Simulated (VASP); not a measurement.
Input of a VASP 6.6.1 run:

The input INCAR:

```
SYSTEM = In
ALGO     = Normal         ! electronic algorithm
EDIFF    = 1E-6           ! SCF threshold, eV
ENCUT    = 520            ! plane-wave cutoff, eV
GGA      = PE             ! functional
ISIF     = 2              ! what is computed and relaxed
ISMEAR   = -1             ! smearing method
LASPH    = .True.         ! aspherical terms in the spheres
LCHARG   = .True.         ! write CHGCAR
LELF     = .True.         ! ELF
LREAL    = .False.        ! projectors in reciprocal space
LVHAR    = .True.       
LWAVE    = .False.        ! write WAVECAR
NBANDS   = 12             ! bands
NELM     = 100            ! most SCF steps
PREC     = Accurate       ! precision mode
SIGMA    = 0.03           ! smearing width, eV
```

Contents of KPOINTS:

```
k-points
0
Gamma
  12 12 12
  0 0 0
```

The input POSCAR:

```
In
1.0
    3.0556603038      0.0000000000      0.0000000000
    0.0000000000      3.0556603038      0.0000000000
    0.0000000000      0.0000000000      3.0556603038
In
1
Direct
    0.0000000000      0.0000000000      0.0000000000
```

Potentials or basis: VASP PAW PBE potentials, release 64 (In_d).

Launch:

```sh
$ cat potpaw_PBE.64/In_d/POTCAR > POTCAR
$ mpirun -np 1 vasp_std > vasp.out
```

**Question.** What does it give for the band gap on the k mesh?

**Answer.** None (metal or under the smearing width).

**Question.** Predict the pressure.

**Answer.** 1.0 GPa.

Time and hardware: the PBE single point behind this took 8.8 s of wall time on one MPI rank of Intel Xeon Platinum 8559C (Emerald Rapids). The host was shared with other jobs, which can slow a run.
